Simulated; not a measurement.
The numbers come from plane-wave PAW DFT: PBE, no spin polarisation, 420 eV, 7×7×3 Γ-centred k points, gaussian occupations (width 0.0222 eV). Nothing was relaxed.

Computed maps in the lattice plane spanned by a (left to right, 3.92 Å, 12 points from zero) and b (bottom to top, 3.92 Å, 12 points from zero), 90° apart, at height 0.846 along c. The fields are smooth PAW ones with compensation charges, not the true ones near nuclei.

Valence density. Digits on a logarithmic scale: 0 up to 0.03 e/Å³, each further digit a factor of 1.6, 9 from 1.3 e/Å³ up:
```
334589998543
443468986434
654456665445
986545554568
998655655689
999656665699
998655655689
986545554568
654456665445
443468986434
334589998543
334699999643
```

ELF. Ten even steps from '0' (0.05) to '9' (0.85):
```
000499799400
000168986100
641014441014
996101110169
798411211489
279412321497
798411211489
996101110169
641014441014
000168986100
000499799400
000697279600
```

Task: The cell is LaBi₂BrO₄. Which atoms lie within 0.2 Å of this plane, and where (fractions of a and b)?

Result: O at (0.50, 0.00), O at (0.00, 0.50). The whole cell:
```
CELL_PARAMETERS angstrom
3.92075 0.00000 0.00000
0.00000 3.92075 0.00000
0.00000 0.00000 9.25305
ATOMIC_POSITIONS crystal
La 0.00000 0.00000 0.00000
O 0.50000 0.00000 0.84600
O 0.00000 0.50000 0.84600
O 0.50000 0.00000 0.15400
O 0.00000 0.50000 0.15400
Br 0.00000 0.00000 0.50000
Bi 0.50000 0.50000 0.72710
Bi 0.50000 0.50000 0.27290
```

Origin: a known structure type with other elements, at an estimated volume, so it need not be a known compound. Caveats: f levels without a U or exact exchange are poorly placed.

Time and hardware: the run behind this (8 atoms in its input) took 55 s of wall time on one thread of Intel Xeon 6975P-C (Granite Rapids). The command was `dft run input.yaml --threads 1 --pin off --max-ram 2560MiB --backend cpu --events-out ev --progress --plain --runs-dir out`. The host was shared with other jobs. The program was a development build.
